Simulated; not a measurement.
YSb (zincblende), relaxed with r2SCAN: the symmetry is F-43m (No. 216, cubic); a = 6.937 Å in the conventional setting, 41.72 Å³ an atom. Y is surrounded by 4 Sb at 3.00 Å; Sb is surrounded by 4 Y at 3.00 Å. One-shot G0W0@PBE in a PAW code on a 4×4×4 mesh (contour deformation, no spin-orbit coupling), from a PBE gap of 1.458 eV over the mesh points (the G0W0 gap is direct on the mesh); the number N of bands summed and the screening cutoff rise together. The calculation is spin-unpolarised, and the structure need not be a phase that has been made.

| N | cutoff (eV) | 1000/N | G0W0 gap (eV) |
| --- | --- | --- | --- |
| 202 | 100 | 4.950 | 2.130 |
| 470 | 180 | 2.128 | 2.182 |

Q: Lay a straight line in 1000/N through these rows.

A: The slope is -0.0184 eV per unit of 1000/N and the intercept 2.221 eV.

Q: Predict the gap at N = 900 (260 eV).

A: 2.221 + (-0.0184) × 1.111 = 2.201 eV; the run gives 2.210 eV, +0.009 eV from the line.

Q: With that run's result added, what limit do the last two rows suggest?

A: Their slope is (2.210 − 2.182)/(1.111 − 2.128) = -0.0275, which meets 1/N = 0 at 2.24 eV, against 2.221 eV from the first line. The slope steepens, so 1/N isn't yet asymptotic and the true limit probably lies higher still; the k mesh isn't extrapolated.

No spin-orbit coupling is included; it can move band edges with weight on the heavy atoms by tenths of an eV.

Time and hardware: 3 timed runs behind this (inputs of 2 atoms) took 24 to 50 s of wall time each, on one NVIDIA H100 GPU, with 2 threads of AMD EPYC 7R13 (Zen 3). The hosts were shared, and the program was a development build.
